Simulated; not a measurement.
The calculation used DFT PBE, scalar-relativistic, plane waves, PAW. All cells share a 420 eV cutoff and Γ-centred k meshes spaced at most about 0.3 Å⁻¹ (about 0.25 or finer for metals, 2π included). No spin polarisation in the final relaxations.

Temperature and zero-point effects are left out.

Compare these two cells of ScAl₃, each relaxed at this level.

A.

```yaml
crystal:
  lattice:
    - [5.86782, 0.00000, 0.00000]
    - [-2.93391, 5.08168, 0.00000]
    - [0.00000, 0.00000, 4.68615]
  atoms:
    - { symbol: Sc, position: [0.66667, 0.33333, 0.25000] }
    - { symbol: Sc, position: [0.33333, 0.66667, 0.75000] }
    - { symbol: Al, position: [0.84159, 0.15841, 0.75000] }
    - { symbol: Al, position: [0.31682, 0.15841, 0.75000] }
    - { symbol: Al, position: [0.84159, 0.68318, 0.75000] }
    - { symbol: Al, position: [0.15841, 0.84159, 0.25000] }
    - { symbol: Al, position: [0.68318, 0.84159, 0.25000] }
    - { symbol: Al, position: [0.15841, 0.31682, 0.25000] }
```

B.

```yaml
crystal:
  lattice:
    - [0.00000, 3.30151, 3.30151]
    - [3.30151, 0.00000, 3.30151]
    - [3.30151, 3.30151, 0.00000]
  atoms:
    - { symbol: Sc, position: [0.00000, 0.00000, 0.00000] }
    - { symbol: Al, position: [0.25000, 0.25000, 0.25000] }
    - { symbol: Al, position: [0.75000, 0.75000, 0.75000] }
    - { symbol: Al, position: [0.50000, 0.50000, 0.50000] }
```

Question: Which form is favoured at zero pressure, and by what margin per atom?

Answer: A is lower, by 0.31 eV/atom. A has the Ni3Sn (D0_19) type, space group P6_3/mmc (No. 194), 17.5 Å³/atom and no gap on its mesh; B has the BiF3 (D0_3) type, space group Fm-3m (No. 225), 18.0 Å³/atom and no gap. Counting all near atoms (those within 1.25 times the shortest distance at each site; a plus sign parts nearer from farther groups), A has Sc 12, Al 12 and B has Sc 8+6, Al 8+6. Both come from invented guesses. A third cell relaxed alike, in Pm-3m, lies 50 meV/atom below the lower of the two.

Cells relaxed within their symmetry can be saddle points.

Time and hardware: 3 of the runs behind this (PBE cell relaxation; inputs of 4 to 8 atoms) took 21 to 70 s of wall time each, on one thread of Intel Xeon Platinum 8259CL (Skylake/Cascade Lake). Launch command: `dft run input.yaml --threads 1 --pin off --max-ram 2560MiB --backend cpu --events-out ev --progress --plain --runs-dir out`. The hosts were shared, so the times are rough. The program was a development build.
